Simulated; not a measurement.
The cell is AlIn3N4, ordered on the wurtzite lattice (P3m1) with 8 atoms a cell; cell and atoms were relaxed with r2SCAN. The symmetry is P3m1 (No. 156, trigonal); a = 3.430 Å, c = 11.209 Å in the conventional setting, 14.27 Å³ an atom. Al is surrounded by 4 N at 1.86–2.05 Å; In is surrounded by 4 N at 2.13–2.16 Å; In is surrounded by 4 N at 2.12–2.16 Å; In is surrounded by 4 N at 2.13–2.19 Å; N is surrounded by 1 Al at 1.86 Å and 3 In at 2.12 Å; N is surrounded by 4 In at 2.13–2.16 Å; N is surrounded by 3 Al at 2.05 Å and 1 In at 2.19 Å.

```xyz
8
Lattice="3.4297 0.0000 0.0000 -1.7148 2.9702 0.0000 0.0000 0.0000 11.2086" Properties=species:S:1:pos:R:3 pbc="T T T"
Al    0.0000    1.9801    0.0319
In    0.0000    1.9801    5.5988
In    1.7148    0.9901    2.6663
In    1.7148    0.9901    8.5369
N     0.0000    1.9801    1.8952
N     0.0000    1.9801    7.7546
N     1.7148    0.9901    4.8217
N     1.7148    0.9901   10.7270
```

The questions ask for values computed with a PAW code on this geometry. All values are calculated for a non-magnetic cell, which may be hypothetical.

Given (12×12×2 mesh): r2SCAN gives a direct gap of 0.59 eV at Γ.

Question: What does PBE give for the gap (12×12×2 mesh)?

Answer: With PBE the gap is 0.28 eV and direct, at Γ. The gap differs by -0.31 eV from r2SCAN's.

Question: What does PBE+SOC give for the gap (12×12×2 mesh)?

Answer: The PBE+SOC gap is direct at Γ: 0.28 eV. Spin-orbit coupling itself accounts for 0.00 eV. The gap differs by -0.31 eV from r2SCAN's.

Question: How does the gap change from r2SCAN to HSE06 (6×6×2)?

Answer: The HSE06 gap is direct at Γ: 1.26 eV. The gap differs by +0.67 eV from r2SCAN's.

Question: Estimate the gap with PBE0 on 6×6×2.

Answer: PBE0 gives a direct gap of 1.90 eV at Γ. The gap differs by +1.31 eV from r2SCAN's.

Question: What do these levels agree on?

Answer: r2SCAN covers 31 % of the step from PBE to HSE06. For gaps to 0.1 eV, spin-orbit coupling (up to 0.01 eV here) can be left out. All these functionals give a gap of the same kind, direct.

Only the levels marked +SOC include spin-orbit coupling.

The meshes of the hybrids are coarse, so their gaps aren't converged to the digits shown.

Run times: 7 timed runs behind this (inputs of 8 atoms) took 12 s to 1.7 min of wall time each (median 48 s), on 2 threads of AMD EPYC 7R13 (Zen 3), plus one NVIDIA H100 GPU for 3 of the runs. For example: PBE band structure, 12 s on 2 threads; r2SCAN single point, 17 s on 2 threads; PBE0 single point, 48 s on one NVIDIA H100 GPU, with 2 threads; PBE relaxation, 51 s on 2 threads; r2SCAN relaxation, 68 s on 2 threads; HSE06 single point, 1.7 min on one NVIDIA H100 GPU, with 2 threads. This isn't a like-for-like benchmark. The hosts were shared with other jobs. The program was a development build.
